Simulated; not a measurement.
# Two states of BeCo

```
Be Co
1.0
     2.58433    2.57394   -2.64837
    -2.63204    2.65348    2.68020
     2.61116   -0.00794    2.66725
Be Co
4 4
Direct
  0.04081 0.03111 0.95095
  0.42896 0.43336 0.05833
  0.73328 0.23131 0.53051
  0.26874 0.83055 0.50372
  0.25347 0.25933 0.51098
  0.71325 0.67364 0.47005
  0.51363 0.00739 0.92215
  0.98777 0.55959 0.07819
```

Level: PBE; 420 eV; 4×4×5 (shifted by 0, 0.5, 0.5 steps) mesh; fermi-dirac occupations (width 0.1 eV); the program, fixed geometry.

State A: Co6 down, Co8 down (collinear spin). State B: no moments (no spin polarisation).

Compare the two self-consistent states.

State A is lower by 18.9 meV an atom at zero smearing; in free energy at this smearing B lies +13.6 meV an atom from A.

```tsv
state	free energy (meV/atom)	largest moment in a small sphere (μB)	net moment (μB/cell)	gap on mesh (eV)	pressure (GPa)	largest force (eV/Å)
A	0.0	1.02	2.32	metal	11.9	5.35
B	13.6	0.00	0.00	metal	10.6	5.42
```

Origin: a strained cell with displaced atoms, so it need not be a known compound. Caveats: the k mesh is coarse if the cell is a metal; atoms or cell far from equilibrium.

Of two timed runs behind this (inputs of 8 atoms), the shorter needed 8.7 s of wall time and the longer 33 s, on one thread (processor not recorded). The program was a development build.
